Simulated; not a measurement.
# Structures of BiAs3: which is lowest?

Plane-wave DFT with scalar-relativistic PAW potentials, cutoff 420 eV, Γ-centred meshes chosen by cell and gap, Gaussian smearing with energies taken to zero width. Every cell was relaxed (cell and atoms) in a run of its own, within the symmetry of its start. Functional: PBE.

Relaxed structures (starts from databases or built by putting these elements on another compound's sites):
A. Pm-3m, 4 atoms in the computed cell, a = 4.479 Å; sites (symmetry × multiplicity) Bi m-3m × 1, As 4/mm.m × 3; start: built
B. P6_3/mmc, 8 atoms in the computed cell, a = 5.100 Å, c = 9.904 Å; sites (symmetry × multiplicity) Bi -6m2 × 2, As -6m2 × 2 + 3m. × 4; start: built

Rank them by energy. Could pressure change the order?

| structure | group | E − E(lowest) (meV/atom) | V (Å³/atom) | gap on mesh (eV) |
| --- | --- | --- | --- | --- |
| A | Pm-3m | 0.0 | 22.46 | 0.00 |
| B | P6_3/mmc | 26.9 | 27.89 | 0.00 |

A is lowest, 27 meV/atom under B. The lowest is also the densest of these, so pressure wouldn't bring one of the others in at first order. Other structures may lie lower than all of these, and vibrations aren't counted.

Spin-orbit coupling is left out, which matters for the bands of heavy elements. For Tl, Pb and Bi spin-orbit coupling shifts energies too.

Of two timed runs behind this (PBE cell relaxation; inputs of 4 to 8 atoms), the shorter took 23 s of wall time and the longer 88 s, on one thread of Intel Xeon 6975P-C (Granite Rapids). Launch command: `dft run input.yaml --threads 1 --pin off --max-ram 2560MiB --backend cpu --events-out ev --progress --plain --runs-dir out`. The hosts were shared, so the times are rough. The program was a development build.
